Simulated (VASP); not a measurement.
# BaO (Fm-3m) in VASP: relaxation of cell and atoms with LDA

Aim: the relaxation of cell and atoms of BaO with LDA.

All numbers are computed with VASP 6.6.1; they aren't measurements. Logs are shortened: lines on timing, memory, paths and dates and some standing lists are left out, and cuts for length are marked.

### Step 1. The cell of the first run

It takes space group Fm-3m (No. 225, cubic). The conventional cell has a = 5.434 Å, b = 5.434 Å, c = 5.434 Å, α = 90.00°, β = 90.00°, γ = 90.00°. Within 3.6 Å of O (site symmetry m-3m) lie 6 Ba at 2.72 Å. Within 3.6 Å of Ba (site symmetry m-3m) lie 6 O at 2.72 Å.

### Step 2. Relaxation of cell and atoms, LDA

INCAR

```
SYSTEM = BaO
ALGO = Normal ; EDIFF = 1E-6
EDIFFG = -0.001 ; ENCUT = 600
GGA = CA ; IBRION = 2
ISIF = 3 ; ISMEAR = 0
LASPH = .TRUE. ; LCHARG = .FALSE.
LREAL = .FALSE. ; LWAVE = .FALSE.
NELM = 80 ; NSW = 80
PREC = Accurate ; SIGMA = 0.01
```

KPOINTS

```
k-points
0
G
  6 6 6
  0 0 0
```

POSCAR

```
BaO
1.0
    5.4341997954      0.0000000000      0.0000000000
    0.0000000000      5.4341997954      0.0000000000
    0.0000000000      0.0000000000      5.4341997954
O Ba
4 4
Direct
    0.5000000000      0.5000000000      0.5000000000
    0.0000000000      0.0000000000      0.5000000000
    0.0000000000      0.5000000000      0.0000000000
    0.5000000000      0.0000000000      0.0000000000
    0.0000000000      0.0000000000      0.0000000000
    0.5000000000      0.5000000000      0.0000000000
    0.5000000000      0.0000000000      0.5000000000
    0.0000000000      0.5000000000      0.5000000000
```

Potentials or basis: VASP PAW LDA potentials, release 64 (O, Ba_sv).

Launch:

```console
cat potpaw_LDA.64/O/POTCAR potpaw_LDA.64/Ba_sv/POTCAR > POTCAR
mpirun -np 1 vasp_std > vasp.out
```

OUTCAR:

```text
SYSTEM = BaO
   EDIFF = 1E-6
   EDIFFG = -0.001
   ENCUT = 600
   GGA = CA
   IBRION = 2
   ISIF = 3
   ISMEAR = 0
   LASPH = .TRUE.
   LREAL = .FALSE.
   NELM = 80
   NSW = 80
   PREC = Accurate

 ion  position               nearest neighbor table
   1  0.500  0.500  0.500-   6 2.72   7 2.72   8 2.72   6 2.72   7 2.72   8 2.72
   2  0.000  0.000  0.500-   5 2.72   7 2.72   8 2.72   5 2.72   8 2.72   7 2.72
   3  0.000  0.500  0.000-   5 2.72   6 2.72   8 2.72   8 2.72   5 2.72   6 2.72
   4  0.500  0.000  0.000-   5 2.72   6 2.72   7 2.72   7 2.72   6 2.72   5 2.72
   5  0.000  0.000  0.000-   2 2.72   3 2.72   4 2.72   2 2.72   3 2.72   4 2.72   6 3.84   7 3.84
                             8 3.84   7 3.84   6 3.84   8 3.84   8 3.84   8 3.84   6 3.84   7 3.84
   6  0.500  0.500  0.000-   1 2.72   3 2.72   4 2.72   1 2.72   4 2.72   3 2.72   5 3.84   7 3.84
                             8 3.84   7 3.84   5 3.84   7 3.84   7 3.84   8 3.84   5 3.84   8 3.84
   7  0.500  0.000  0.500-   1 2.72   2 2.72   4 2.72   4 2.72   1 2.72   2 2.72   5 3.84   5 3.84
                             6 3.84   6 3.84   6 3.84   8 3.84   6 3.84   8 3.84   5 3.84   8 3.84
   8  0.000  0.500  0.500-   1 2.72   2 2.72   3 2.72   3 2.72   2 2.72   1 2.72   5 3.84   5 3.84
                             6 3.84   6 3.84   5 3.84   7 3.84   5 3.84   7 3.84   6 3.84   7 3.84

  LATTYP: Found a simple cubic cell.
 ALAT       =     5.4341997954

  Lattice vectors:

 A1 = (   5.4341997954,   0.0000000000,   0.0000000000)
 A2 = (   0.0000000000,   5.4341997954,   0.0000000000)
 A3 = (   0.0000000000,   0.0000000000,   5.4341997954)

Analysis of symmetry for initial positions (statically):
=====================================================================
 Subroutine PRICEL returns following result:

  LATTYP: Found a face centered cubic cell.
 ALAT       =     5.4341997954

  Lattice vectors:

 A1 = (   2.7170998977,  -2.7170998977,   0.0000000000)
 A2 = (   2.7170998977,   0.0000000000,   2.7170998977)
 A3 = (   0.0000000000,  -2.7170998977,   2.7170998977)

   4 primitive cells build up your supercell.

 Routine SETGRP: Setting up the symmetry group for a
 simple cubic supercell.

 Subroutine GETGRP returns: Found 48 space group operations
 (whereof 48 operations were pure point group operations)
 out of a pool of 48 trial point group operations.

The static configuration has the point symmetry O_h .

Analysis of symmetry for dynamics (positions and initial velocities):
=====================================================================
 Subroutine PRICEL returns following result:

  LATTYP: Found a face centered cubic cell.
 ALAT       =     5.4341997954

  Lattice vectors:

 A1 = (   2.7170998977,  -2.7170998977,   0.0000000000)
 A2 = (   2.7170998977,   0.0000000000,   2.7170998977)
 A3 = (   0.0000000000,  -2.7170998977,   2.7170998977)

   4 primitive cells build up your supercell.

 Routine SETGRP: Setting up the symmetry group for a
 simple cubic supercell.

 Subroutine GETGRP returns: Found 48 space group operations
 (whereof 48 operations were pure point group operations)
 out of a pool of 48 trial point group operations.

The dynamic configuration has the point symmetry O_h .

 Subroutine INISYM returns: Found 48 space group operations
 (whereof 48 operations are pure point group operations),
 and found     4 'primitive' translations

----------------------------------------------------------------------------------------

                                     Primitive cell

  volume of cell :      40.1187

  direct lattice vectors                    reciprocal lattice vectors
     2.717099898 -2.717099898  0.000000000     0.184019734 -0.184019734 -0.184019734
     2.717099898  0.000000000  2.717099898     0.184019734  0.184019734  0.184019734
     0.000000000 -2.717099898  2.717099898    -0.184019734 -0.184019734  0.184019734

  length of vectors
     3.842559526  3.842559526  3.842559526     0.318731529  0.318731529  0.318731529

  position of ions in fractional coordinates (direct lattice)
     0.500000000  0.500000000  0.500000000
     0.000000000  0.000000000  0.000000000

  ion indices of the primitive-cell ions
   primitive index   ion index
                 1           1
                 2           7

----------------------------------------------------------------------------------------

 KPOINTS: k-points

Automatic generation of k-mesh.
 Grid dimensions read from file:
 generate k-points for:    6    6    6

 Generating k-lattice:

  Cartesian coordinates                     Fractional coordinates (reciprocal lattice)
     0.030669956  0.000000000  0.000000000     0.166666667  0.000000000  0.000000000
     0.000000000  0.030669956  0.000000000     0.000000000  0.166666667  0.000000000
     0.000000000  0.000000000  0.030669956     0.000000000  0.000000000  0.166666667

  Length of vectors
     0.030669956  0.030669956  0.030669956

  Shift w.r.t. Gamma in fractional coordinates (k-lattice)
     0.000000000  0.000000000  0.000000000

 Subroutine IBZKPT returns following result:
 ===========================================

 Found     20 irreducible k-points:

 Following reciprocal coordinates:
            Coordinates               Weight
  0.000000  0.000000  0.000000      1.000000
  0.166667  0.000000  0.000000      6.000000
  0.333333  0.000000  0.000000      6.000000
  0.500000  0.000000  0.000000      3.000000
  0.166667  0.166667  0.000000     12.000000
  0.333333  0.166667  0.000000     24.000000
[... 12 lines left out ...]
  0.500000  0.500000  0.333333      6.000000
  0.500000  0.500000  0.500000      1.000000
   k-points           NKPTS =     20   k-points in BZ     NKDIM =     20   number of bands    NBANDS=     38
   number of dos      NEDOS =    301   number of ions     NIONS =      8
   total plane-waves  NPLWV = 110592
   dimension x,y,z NGX =    48 NGY =   48 NGZ =   48
   dimension x,y,z NGXF=    96 NGYF=   96 NGZF=   96
   ions per type =               4   4
   NGX,Y,Z   is equivalent  to a cutoff of  14.68, 14.68, 14.68 a.u.
   NGXF,Y,Z  is equivalent  to a cutoff of  29.37, 29.37, 29.37 a.u.
 SYSTEM =  BaO
   PREC   = accura    normal or accurate (medium, high low for compatibility)
   ISTART =      0    job   : 0-new  1-cont  2-samecut
   ICHARG =      2    charge: 1-file 2-atom 10-const
   ISPIN  =      1    spin polarized calculation?
   LNONCOLLINEAR =      F non collinear calculations
   LSORBIT =      F    spin-orbit coupling
   LASPH  =      T    aspherical Exc in radial PAW
   ENCUT  =  600.0 eV  44.10 Ry    6.64 a.u.  10.85 10.85 10.85*2*pi/ulx,y,z
   NELM   =     80;   NELMIN=  2; NELMDL= -5     # of ELM steps
   EDIFF  = 0.1E-05   stopping-criterion for ELM
   LREAL  =      F    real-space projection
   EDIFFG = -.1E-02   stopping-criterion for IOM
   NSW    =     80    number of steps for IOM
   IBRION =      2    ionic relax: 0-MD 1-quasi-New 2-CG
   NFREE  =      1    steps in history (QN), initial steepest desc. (CG)
   ISIF   =      3    stress and relaxation
   ISYM   =      2    0-nonsym 1-usesym 2-fastsym
   POTIM  = 0.5000    time-step for ionic-motion
   TEBEG  =    0.0;   TEEND  =   0.0 temperature during run
   PSTRESS=    0.0 pullay stress
   NELECT =      64.0000    total number of electrons
   NUPDOWN=      -1.0000    fix difference up-down
   EMIN   =  10.00;   EMAX   =-10.00  energy-range for DOS
   EFERMI =   0.00;   METHOD = LEGACY
   ISMEAR =     0;   SIGMA  =   0.01  broadening in eV -4-tet -1-fermi 0-gaus
   EFERMI_NEDOS =   21; number of points for ismear=-14 and -15
   IALGO  =     38    algorithm
   IMIX   =      4    mixing-type and parameters
     AMIX     =   0.40;   BMIX     =  1.00
     AMIX_MAG =   1.60;   BMIX_MAG =  1.00
  volume/ion in A,a.u.               =      20.06       135.37
  Fermi-wavevector in a.u.,A,eV,Ry     =   1.205034  2.277184 19.757107  1.452106
  Thomas-Fermi vector in A             =   2.340742
   LORBIT       =      0    0 simple, 1 ext, 2 COOP (PROOUT), +10 PAW based schemes
   GGA     = CA    functional components
   LHFCALC =     F    Hartree Fock is set to
   AEXX    =    0.0000 exact exchange contribution
   IVDW    =     0    specifies the selected vdW correction
   LEPSILON=     F    determine dielectric tensor
   LRPA    =     F    only Hartree local field effects (RPA)
 conjugate gradient relaxation of ions
 non-spin polarized calculation
 Gauss-broadening in eV      SIGMA  =   0.01
  energy-cutoff  :      600.00
  volume of cell :      160.47
 maximum number of plane-waves:      5400
 NGX is ok and might be reduce to    48
   NGX = 21   NGY = 21   NGZ = 21

--------------------------------------- Ionic step        1  -------------------------------------------

 number of electron      63.9999985 magnetization

 Free energy of the ion-electron system (eV)
  ---------------------------------------------------
  ext. energy  EPLUGINS =         0.00000000
  ---------------------------------------------------
  free energy    TOTEN  =       -52.42013117 eV

  energy without entropy =      -52.42013117  energy(sigma->0) =      -52.42013117

------------------------ aborting loop because EDIFF is reached ----------------------------------------

  FORCE on cell =-STRESS in cart. coord.  units (eV):
  Direction    XX          YY          ZZ          XY          YZ          ZX
  --------------------------------------------------------------------------------------
  -------------------------------------------------------------------------------------
  Total        2.1808007      2.1808007      2.1808007     -0.0000000      0.0000000      0.0000000
  in kB       21.7730746     21.7730746     21.7730746     -0.0000000      0.0000000      0.0000000
  external PRESSURE =      21.7730746 kB  Pullay stress =       0.0000000 kB
[... 153 lines left out ...]
  energy  without entropy=      -52.4464688057  energy(sigma->0) =      -52.44646881

--------------------------------------- Ionic step        5  -------------------------------------------

 number of electron      63.9999977 magnetization

 Free energy of the ion-electron system (eV)
  ---------------------------------------------------
  ext. energy  EPLUGINS =         0.00000000
  ---------------------------------------------------
  free energy    TOTEN  =       -52.44647989 eV

  energy without entropy =      -52.44647989  energy(sigma->0) =      -52.44647989

 E-fermi :   1.8467     XC(G=0): -10.2198

 val. band max:        1.7784545495   @ k =   0.0000   0.0000   0.0000
 cond. band min:       3.4772891382   @ k =   0.0000   0.0000   0.0000
 fundamental gap:      1.6988345888
 Fermi energy:         1.8466982059

 k-point     1 :       0.0000    0.0000    0.0000
  band No.  band energies     occupation
      1     -23.9877      2.00000
      2     -23.6012      2.00000
      3     -23.6012      2.00000
      4     -23.6012      2.00000
      5     -13.2368      2.00000
      6     -13.2368      2.00000
[... 844 lines left out ...]
  FREE ENERGIE OF THE ION-ELECTRON SYSTEM (eV)
  ---------------------------------------------------
  free  energy   TOTEN  =       -52.4464798915 eV

  energy  without entropy=      -52.4464798915  energy(sigma->0) =      -52.44647989

 reached required accuracy - stopping structural energy minimisation
```

It took 11 min on 1 thread of AMD EPYC 7R13, shared host; peak memory 0.31 GiB.

What came out:

```yaml
Free_energy: -52.4465 eV
Relaxed_volume: 20.55 Å³/atom
Relaxed_cell: a = 5.478 Å, b = 5.478 Å, c = 5.478 Å, α = 90.00°, β = 90.00°, γ = 90.00°
Space_group_after_relaxing_to_0.1_Å: Fm-3m (No. 225)
Energy_gained_by_relaxing: 3.3 meV/atom
Ionic_steps: 5
Pressure_after_relaxing: 0.0 GPa
Band_gap_on_the_k_mesh: 1.70 eV
```

Step by step:
| step | energy change (eV) | largest force (eV/Å) | pressure (GPa) | volume (Å³) |
| --- | --- | --- | --- | --- |
| 1 | 0.0000 | 0.0000 | 2.18 | 160.47 |
| 2 | -0.0170 | 0.0000 | -1.22 | 166.89 |
| 3 | -0.0263 | 0.0000 | 0.01 | 164.44 |
| 4 | -0.0263 | 0.0000 | -0.04 | 164.52 |
| 5 | -0.0263 | 0.0000 | 0.00 | 164.41 |

Final structure:
```
O Ba
1.0
     5.47830    0.00000    0.00000
     0.00000    5.47830    0.00000
     0.00000    0.00000    5.47830
O Ba
4 4
Direct
  0.50000 0.50000 0.50000
  0.00000 0.00000 0.50000
  0.00000 0.50000 0.00000
  0.50000 0.00000 0.00000
  0.00000 0.00000 0.00000
  0.50000 0.50000 0.00000
  0.50000 0.00000 0.50000
  0.00000 0.50000 0.50000
```

Levels at points of the mesh, in eV from the valence-band top:
```
           k point  band 30  band 31  band 32  band 33  band 34  band 35
(0.00, 0.00, 0.00)     0.00     0.00     0.00     1.70     1.70     1.70
(0.50, 0.00, 0.00)    -0.24    -0.24    -0.24     2.75     2.75     4.47
(0.50, 0.50, 0.00)    -0.46    -0.46    -0.46     4.62     4.62     4.62
(0.50, 0.50, 0.50)    -1.68    -1.68    -1.68     4.85     4.85     4.85
```

Caveat: spin-orbit coupling is left out, which moves the levels of the heavy elements. A k mesh can miss the band edges.
